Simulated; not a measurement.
# All-electron card of CdO

```xyz
2
Lattice="0.0000 2.5671 2.5671 2.5671 0.0000 2.5671 2.5671 2.5671 0.0000" Properties=species:S:1:pos:R:3 pbc="T T T"
Cd    0.0000    0.0000    0.0000
O     1.2835    1.2835    1.2835
```

Atom numbers follow the list: Cd1, O2.

The structure comes from a relaxation in the same program, started in the zincblende type, and has space group F-43m. Whether it is a known phase or the ground state wasn't checked.

Levels of theory: DFT, PBE, all-electron LAPW, scalar-relativistic; DFT, PBE, PAW with the program's default frozen-core files, scalar-relativistic.

For LAPW: a Γ-centred 13×13×13 k mesh, Fermi–Dirac smearing of 0.05 eV, basis error target 0.5 meV/atom, no spin polarisation. PAW takes a cutoff of 420 eV at this cell. The runs share mesh, smearing and spin set-up. Values come from LAPW unless marked.

```
Band gap                                                                                                               : none at this level of theory (metallic, semimetallic, or a small gap that the functional closes)
Density of states at the Fermi level (0.2 eV bin)                                                                      : 0.00 states/eV per cell
Löwdin charges (with 0.19 e of the cell spilling out of the atomic basis, so their sizes and signs hang on that basis) : Cd1 1.37, O2 -1.18 e
Bader charges (from the PAW run)                                                                                       : Cd1 +1.13, O2 -1.13 e
Volume per atom                                                                                                        : 16.92 Å³
Pressure at this cell                                                                                                  : 0.08 GPa
```

Of two timed runs behind this (inputs of 2 atoms), the shorter took 18 s of wall time and the longer 50 s, on one thread of Arm Neoverse V2. Launch command: `dft run input.yaml --threads 1 --pin off --max-ram 2048MiB --backend cpu --events-out ev --progress --plain --runs-dir out`. The hosts were shared with other jobs. The program was a development build.
